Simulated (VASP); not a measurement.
Write the native input for VASP 6.6.1 that does the following.

```yaml
Task: single point
Functional: optB86b-vdW
Potentials_or_basis: VASP PAW PBE potentials, release 64 (S)
Cutoff: 400 eV
k_mesh: 1 × 1 × 1
Occupations: gaussian, width 0.01 eV
Spin: collinear spin, ferromagnetic start
Starting_moments: "[2.1] μB"
Fixed_moment: 2 μB
Further_INCAR_settings: ALGO = Normal; EDIFF = 1e-06; NBANDS = 13; ISYM = 0
```

The structure of S lies in POSCAR:

```
S                                       
1.0
   10.5000000000      0.0000000000      0.0000000000
    0.0000000000     11.0000000000      0.0000000000
    0.0000000000      0.0000000000     11.5000000000
  S             
     1
Selective dynamics
Direct
     0.5000000000000000    0.5045454544999970    0.5000000000000000   F   F   F
```

One way to write it, as run:

INCAR

```
SYSTEM = S
PREC     = Accurate       ! precision mode
ENCUT    = 400            ! plane-wave cutoff, eV
EDIFF    = 1E-6           ! SCF threshold, eV
ISMEAR   = 0              ! smearing method
SIGMA    = 0.01           ! smearing width, eV
LREAL    = .False.        ! projectors in reciprocal space
LASPH    = .True.         ! aspherical terms in the spheres
NELM     = 60             ! most SCF steps
ALGO     = Normal         ! electronic algorithm
ISIF     = 2              ! what is computed and relaxed
LWAVE    = .False.        ! write WAVECAR
LCHARG   = .False.        ! write CHGCAR
ISPIN    = 2              ! spin polarisation
MAGMOM   = 2.1            ! initial moments
LORBIT   = 11             ! projections on sites
NUPDOWN  = 2              ! fixed moment
GGA      = MK             ! functional
LUSE_VDW = .True.       
AGGAC    = 0.0          
PARAM1   = 0.1234       
PARAM2   = 1.0          
NBANDS   = 13             ! bands
ISYM     = 0
```

KPOINTS

```
regular mesh
0
Gamma
  1 1 1
  0 0 0
```

Potentials or basis: VASP PAW PBE potentials, release 64 (S).

Command:

```console
$ cat potpaw_PBE.64/S/POTCAR > POTCAR
$ mpirun -np 1 vasp_gam > vasp.out
```

Results of the run:

```json
{
  "Net moment": "2.00 μB per cell",
  "Site moments": "S +1.12 μB",
  "Valence electrons inside the program's atomic spheres": "S 3.49"
}
```

Caveat: the total moment is fixed, so each spin has its own Fermi level.

Wall time 9.9 min on 1 thread of Intel(R) Xeon(R) 6975P-C (Granite Rapids), with other jobs on the host, peak memory 2.8 GiB.
